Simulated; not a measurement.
**Sb, dhcp: geometry optimisation**

Computed with DFT, LDA (PW92), plane waves (420 eV) with PAW, scalar-relativistic. (PAW data from PBE, frozen cores regenerated.)

k-point mesh 11×11×3, Fermi-Dirac smearing 0.1 eV, no spin polarisation. Cell and atoms relax.

Starting structure:

```
Sb
1.0
     3.37496    0.00000    0.00000
    -1.68748    2.92280    0.00000
     0.00000    0.00000   11.02262
Sb
4
Cartesian
  0.0000 0.0000 0.0000
  0.0000 0.0000 5.5113
  0.0000 1.9485 2.7557
  1.6875 0.9743 8.2670
```

Q: What cell does the relaxation end in?

A: P6_3/mmc with a = 3.272 Å, c = 11.078 Å (c/a = 3.386); 25.67 Å³ per atom against 27.18 at the start (-5.6 %).

Q: How much energy does the relaxation gain?

A: 21.7 meV per atom.

The run behind this (4 atoms in its input) took 14 s of wall time on 2 threads of Arm Neoverse V1. The host was shared with other jobs. The program was a development build.
